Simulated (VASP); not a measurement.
# Li: self-consistent run

Li, P1 (no. 1), 24 atoms in the cell. PBE; PAW potentials Li_sv (PBE set).

What the run is for: forces in a large cell; Cell repeated: 2 × 2 × 2.

## Input

INCAR:
```
SYSTEM = Li
ALGO     = Normal         ! electronic algorithm
EDIFF    = 1E-6           ! SCF threshold, eV
ENCUT    = 800            ! plane-wave cutoff, eV
GGA      = PE             ! functional
GGA_COMPAT= .False.      
ISIF     = 2              ! what is computed and relaxed
ISMEAR   = 1              ! smearing method
ISYM     = 0            
LASPH    = .True.         ! aspherical terms in the spheres
LCHARG   = .False.        ! write CHGCAR
LREAL    = .False.        ! projectors in reciprocal space
LWAVE    = .False.        ! write WAVECAR
NELM     = 120            ! most SCF steps
PREC     = Accurate       ! precision mode
SIGMA    = 0.1            ! smearing width, eV
```

KPOINTS:
```
k-points
0
Gamma
  2 2 3
```

POSCAR:
```
Li
1.0
    9.8977342616      0.0000000000      0.0000000000
   -4.9488671308      8.5716893104      0.0000000000
    0.0000000000      0.0000000000      5.7776860000
Li
24
Direct
    0.1682660000      0.3366750000      0.2498090000
    0.1718040000      0.3320570000      0.7430380000
    0.1674920000      0.8334110000      0.2492940000
    0.1675630000      0.8356220000      0.7344080000
    0.6598890000      0.3295010000      0.2425000000
    0.6667100000      0.3334740000      0.7496970000
    0.6669610000      0.8304190000      0.2542400000
    0.6621770000      0.8296550000      0.7505740000
    0.3289280000      0.1644150000      0.2455780000
    0.3343230000      0.1638840000      0.7539100000
    0.3264510000      0.6641330000      0.2538260000
    0.3270440000      0.6670230000      0.7522410000
    0.8331340000      0.1633650000      0.2487780000
    0.8333180000      0.1706790000      0.7518750000
    0.8358940000      0.6686470000      0.2370250000
    0.8341710000      0.6621800000      0.7516030000
   -0.0070150000     -0.0010850000     -0.0076120000
    0.0010220000     -0.0005520000      0.4962810000
   -0.0017680000      0.4976980000      0.0030650000
    0.0028960000      0.5003470000      0.4972560000
    0.4989670000     -0.0011280000     -0.0043990000
    0.5004730000     -0.0022530000      0.5041620000
    0.5034690000      0.4989820000     -0.0061250000
    0.4993270000      0.5024830000      0.4977570000
```

Commands:
```
cat potpaw_PBE.64/Li_sv/POTCAR > POTCAR
mpirun -np 8 vasp_std > vasp.out
```

## Result

- Pressure (GPa): -0.22
- Gap on the mesh (eV): 0.000
- Fermi level (eV): 0.577

The largest force is 0.134 eV/A.

Limits: Only the k mesh 2 × 2 × 3 was run, so its error is untested.

VASP 6.6.1 took 49 s on 8 cores (Intel Xeon 6975P-C (Granite Rapids)), a shared host.
